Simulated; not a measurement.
A crystal relaxed with r2SCAN has space group R3m:H (No. 160) and a = 4.013 Å, c = 19.637 Å.

| atom | site | x | y | z |
| --- | --- | --- | --- | --- |
| Al | 3a | 0.6667 | 0.3333 | 0.3330 |
| Xx | 3a | 0.3333 | 0.6667 | 0.1668 |
| As | 3a | 0.3333 | 0.6667 | 0.2919 |
| As | 3a | 0.0000 | 0.0000 | 0.1249 |

With r2SCAN the gap is 1.34 eV and direct, at Γ. The PBE gap is direct at Γ: 0.88 eV. Meshes: r2SCAN 8×8×8, PBE 8×8×8.

Problem. Which element is Xx?
A. Ga
B. B
C. In
D. Tl

Solution. A. Xx is Ga: AlGaAs2 as one 4-atom ordering (R3m) on the zincblende lattice. Al is surrounded by 4 As at 2.45–2.46 Å; Ga is surrounded by 4 As at 2.46 Å; As is surrounded by 3 Al at 2.45 Å and 1 Ga at 2.46 Å; As is surrounded by 1 Al at 2.46 Å and 3 Ga at 2.46 Å.

The cell comes from a prototype generator: it can be a known phase or a hypothetical one. Spin polarisation is off.

The runs are scalar-relativistic, without spin-orbit coupling.

Wall-clock times with 4 atoms in the input: PBE band structure, 14 s; r2SCAN single point, 25 s; r2SCAN relaxation, 48 s; PBE relaxation, 54 s. They ran on 2 threads of Arm Neoverse V1. Each time covers all that its run computed. The hosts were shared with other jobs. The program was a development build.
